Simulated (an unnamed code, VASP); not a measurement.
# BaO: VASP beside the unnamed code

```
Ba O
1.0
     3.33420    0.00000    0.00000
     0.00000    3.33420    0.00000
     0.00000    0.00000    3.33420
Ba O
1 1
Direct
  0.00000 0.00000 0.00000
  0.50000 0.50000 0.50000
```

The cell comes from a database or a generator and needn't be the stable form of this composition.

Alike in both runs: task single point; functional PBE; k mesh 6 × 6 × 6; occupations gaussian, width 0.05 eV; no spin polarisation.

```csv
,VASP,unnamed code
version,VASP 6.6.1,unnamed code
potentials or method,"VASP PAW PBE potentials, release 64 (Ba_sv, O)","scalar-relativistic, plane waves, PAW"
plane-wave cutoff (eV),520,420
valence electrons in the cell,16,16
```

The unnamed code gave:

- gap on the k mesh at the Fermi level (eV): 1.87
- least direct gap on the mesh (eV): 1.87
- pressure (GPa): 0.4

**Question.** What did VASP give for the same quantities?

**Answer.** gap on the k mesh at the Fermi level (eV): 1.70; least direct gap on the mesh (eV): 1.70; pressure (GPa): 3.0.

Caveats: spin-orbit coupling is left out, which moves the levels of the heavy elements. A k mesh can miss the band edges. As with any semilocal functional, this PBE gap is likely too small.

Run times:

|  | VASP | unnamed code |
| --- | --- | --- |
| wall time | not given | 1.5 s |
| run on | 1 core | 1 thread |
| processor | Intel Xeon 6975P-C (Granite Rapids) | Arm Neoverse N1 |
| launch command | `mpirun -np 1 vasp_std > vasp.out` | `dft run input.yaml --threads 1 --pin off --max-ram 1228MiB --backend cpu --events-out ev --progress --plain --runs-dir out` |

Each run was timed once on a host shared with other jobs, which can slow it. A run may also have computed things that aren't shown. The unnamed code was a development build.
